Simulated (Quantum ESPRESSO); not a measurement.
AgAu: equation of state with PBE

Crystal: AgAu.

```
CELL_PARAMETERS angstrom
2.91800 0.00000 0.00000
0.00000 2.91800 0.00000
0.00000 0.00000 4.18952
ATOMIC_POSITIONS crystal
Ag 0.00000 0.00000 0.00000
Au 0.50000 0.50000 0.50000
```

The cell was built by a generator and needn't be a form met in nature.

| Quantity | Value |
| --- | --- |
| Program | Quantum ESPRESSO 7.5 |
| Task | equation of state |
| Functional | PBE |
| Potentials or basis | SSSP 1.3 efficiency PBE |
| Cutoff | 816 eV |
| Density cutoff | 3265 eV |
| k mesh | 9 × 9 × 6 |
| Occupations | fermi-dirac, width 0.05 eV |
| Spin | no spin polarisation |

```json
{"Equilibrium volume": "17.78 Å³/atom", "Bulk modulus at fixed shape and positions": "116 GPa", "Pressure derivative of the bulk modulus": "5.9"}
```

Energy against volume, from the lowest point:
| volume (Å³/atom) | energy (meV/atom) |
| --- | --- |
| 16.766 | 23.84 |
| 17.123 | 9.49 |
| 17.480 | 1.82 |
| 17.836 | 0.00 |
| 18.193 | 3.27 |
| 18.550 | 10.96 |
| 18.906 | 22.50 |

All runs of the series together: 5.2 min on 1 thread of Arm Neoverse V1, on a shared host.

Caveat: the cell was scaled at fixed shape and fractional positions, which overstates the stiffness of a crystal with free parameters, most of all of layers and chains. Spin-orbit coupling is left out, which matters for the levels of Au.
